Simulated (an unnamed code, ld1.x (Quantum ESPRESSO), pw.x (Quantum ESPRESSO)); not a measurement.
# Al: does the TM potential hold in the solid?

Al, norm-conserving Troullier–Martins (Kleinman–Bylander form), made with ld1.x (Quantum ESPRESSO) 7.5 (PBE, scalar-relativistic). Core [Ne], reference 3s1 3p2. Waves: 3p (bound): rc 1.85 bohr; 3s (bound): rc 1.65 bohr. Local part: the s channel. Core correction: none.

Crystal test: bcc Al in pw.x 7.5, no spin, 14³ k-points, Fermi–Dirac smearing 0.01 Ry, cutoffs 40/160 Ry. The reference is all-electron LAPW (unnamed code) with the same functional, mesh and smearing; V0 and B0 come from Birch–Murnaghan fits to the pressures at five volumes. Errors are pseudo minus all-electron; Δ is the rms difference of the E(V) curves that follow from these fits, minima aligned, over ±6 % about the mean V0. Mesh and smearing are coarse, so the numbers serve the comparison and aren't converged zero-temperature values; the lattice is a test structure that the element need not adopt.

All-electron: a0 = 3.237 Å (V0 = 16.96 Å³/atom), B0 = 68.4 GPa.

Question: How far does the potential miss the all-electron equation of state?

Answer: mean pressure error (GPa): +7.03. The pressure does not cross zero within the volumes sampled, so no fit is given. This is a poor potential for the solid. The atomic tests give no hint of an error of this size, and its cause was not traced.

```tsv
V (Å³/atom)	P all-electron (GPa)	P pseudo (GPa)
16.098	4.02	12.22
16.521	1.91	9.47
16.945	0.07	7.05
17.369	-1.53	4.91
17.792	-2.94	3.01
```

Question: At the middle volume, how do free energy and pressure move when the wave cutoff is lowered (ecutrho kept at four times it)?

Answer:

```
cutoff (Ry)  shift of F (meV/atom)  shift of P (GPa)
         18                  +65.9             -0.37
         24                  +28.5             -0.81
         32                   +2.5             -0.19
```

The run at the middle volume (104 k-points, 6 iterations) took about 4.9 s on one core of a shared host (Neoverse-V1, 32 threads, 247 GiB, load 26).
